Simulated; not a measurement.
Method: DFT PBE, scalar-relativistic, plane waves, PAW. Cutoff 420 eV, Γ-centred meshes of about 0.25 Å⁻¹ or finer for metals and 0.3 Å⁻¹ for insulators (2π included), Gaussian smearing. No spin polarisation.

Temperature and zero-point effects are left out.

Compare these two cells of YTl₄, each relaxed at this level.

A.

```cif
data_structure
_symmetry_space_group_name_H-M 'I4/mmm'
_symmetry_Int_Tables_number 139
_cell_length_a 8.1483
_cell_length_b 8.1483
_cell_length_c 4.5189
_cell_angle_alpha 90.000
_cell_angle_beta 90.000
_cell_angle_gamma 90.000
_cell_volume 300.03
loop_
_atom_site_label
_atom_site_type_symbol
_atom_site_symmetry_multiplicity
_atom_site_Wyckoff_symbol
_atom_site_fract_x
_atom_site_fract_y
_atom_site_fract_z
_atom_site_occupancy
Y1 Y 2 a 0.00000 0.00000 0.00000 1
Tl1 Tl 8 j 0.00000 0.29482 0.50000 1
```

B.

```cif
data_structure
_symmetry_space_group_name_H-M 'P6/mmm'
_symmetry_Int_Tables_number 191
_cell_length_a 5.2429
_cell_length_b 5.2429
_cell_length_c 6.7204
_cell_angle_alpha 90.000
_cell_angle_beta 90.000
_cell_angle_gamma 120.000
_cell_volume 159.98
loop_
_atom_site_label
_atom_site_type_symbol
_atom_site_symmetry_multiplicity
_atom_site_Wyckoff_symbol
_atom_site_fract_x
_atom_site_fract_y
_atom_site_fract_z
_atom_site_occupancy
Y1 Y 1 a 0.00000 0.00000 0.00000 1
Tl1 Tl 4 h 0.33333 0.66667 0.25528 1
```

Question: Which form is favoured at zero pressure, and by what margin per atom?

Answer: A is lower, by 66 meV/atom. A has space group I4/mmm (No. 139), 30.0 Å³/atom and no gap on its mesh; B has space group P6/mmm (No. 191), 32.0 Å³/atom and no gap. Counting all near atoms (those within 1.25 times the shortest distance at each site), A has Y 8, Tl 9 and B has Y 12, Tl 8. The denser one is the lower, and pressure would at first widen the difference. In A, Y has 8 Tl at 3.30 Å; Tl is surrounded by 7 Tl at 3.27–3.40 Å and 2 Y at 3.30 Å. In B, around Y lie 12 Tl at 3.48 Å; around Tl lie 3 Tl at 3.03 Å, 2 Tl at 3.29–3.43 Å and 3 Y at 3.48 Å. Both come from trial cells of a structure search, whose lowest cell (C2/m, 28.6 Å³/atom) lies 87 meV/atom below the lower of the two.

Spin–orbit coupling, which can matter for Tl, is left out. With atoms moved at random, A (by 87 meV/atom) fell into a lower structure. B had no clear such test and can be a saddle point. Some candidate types were left out of the draw beforehand, so a known form may be missing.

Wall time of the runs, where recorded: PBE cell relaxation (3 runs, 5 atoms), 36 s to 7.1 min each on one thread; PBE phonon run, 17 min on 3 threads. They ran on Intel Xeon Platinum 8488C (Sapphire Rapids). Launch command of the longest: `dft run input.yaml --threads 3 --pin off --max-ram 7680MiB --backend cpu --events-out ev --progress --plain --runs-dir out`. The times give a sense of scale, and aren't a controlled comparison. The hosts were shared, and the program was a development build.
